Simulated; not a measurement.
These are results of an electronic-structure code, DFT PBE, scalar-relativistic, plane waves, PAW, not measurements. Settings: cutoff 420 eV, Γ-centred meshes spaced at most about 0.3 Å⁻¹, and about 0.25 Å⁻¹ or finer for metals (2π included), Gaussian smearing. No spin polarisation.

Energies over the elements count from the elements' standard structures at the same level (O₂ as a molecule), with no fitted energy shifts.

These are static total energies at zero pressure. Larger cells and other orderings weren't all tried, so the list isn't exhaustive. Weakly bound directions are ill-defined at this level, which has no dispersion term. Spin–orbit coupling, which can matter for Te, is left out. The reference form of Te is held partly by dispersion forces, which this level lacks.

A search for Mg2Te3O gave 6 distinct relaxed structures. Coordination counts O or Te atoms around Mg (for each partner element, those within 1.25 times its shortest distance or 1.15 times the sum of covalent radii, where it is the nearest in units of that sum or under 1.3). Cells relaxed within their symmetry can be saddle points.

Task: Which structure of Mg2Te3O came out lowest?

Result: The one with space group P4mm (No. 99), reached from: Dy2CuAg3 type (P4mm). It has a = 3.089 Å, c = 15.487 Å, 24.6 Å³/atom, no gap on the mesh. Around Mg on its first site lie 4 O at 2.18 Å, 4 Mg at 3.09 Å and 1 Te at 3.48 Å; around Mg on its second site lie 4 Mg at 3.09 Å and 8 Te at 3.10–3.11 Å; Te on its first site has 4 Te at 3.09 Å and 4 Mg at 3.10 Å; O has 4 Mg at 2.18 Å; 2 more sites not described. Its energy over the elements is −0.69 eV/atom. It lies below the elements, which doesn't yet make it stable against other compounds or structures. An observed structure of this formula, if there is one, may be missing.

```cif
data_structure
_symmetry_space_group_name_H-M 'P 1'
_symmetry_Int_Tables_number 1
_cell_length_a 3.0890
_cell_length_b 3.0890
_cell_length_c 15.4875
_cell_angle_alpha 90.000
_cell_angle_beta 90.000
_cell_angle_gamma 90.000
_cell_volume 147.78
loop_
_atom_site_label
_atom_site_type_symbol
_atom_site_fract_x
_atom_site_fract_y
_atom_site_fract_z
_atom_site_occupancy
Mg1 Mg 0.00000 0.00000 0.10718 1
Mg2 Mg 0.50000 0.50000 0.47534 1
Te1 Te 0.00000 0.00000 0.61700 1
Te2 Te 0.00000 0.00000 0.33217 1
Te3 Te 0.50000 0.50000 0.85870 1
O1 O 0.50000 0.50000 0.10961 1
```

Task: How much higher is the P-4m2 structure with 25.3 Å³/atom and coordination Mg 6 (reached from: Hf2SiAs3 type (P-4m2))?

Result: 0.32 eV/atom. It has no gap on its mesh.

Task: How much higher is the Cmmm structure with 32.0 Å³/atom and coordination Mg 5 (reached from: random cell)?

Result: 247 meV/atom. It has no gap on its mesh.

Some types were kept out of the candidates beforehand, so the set may lack a known form.
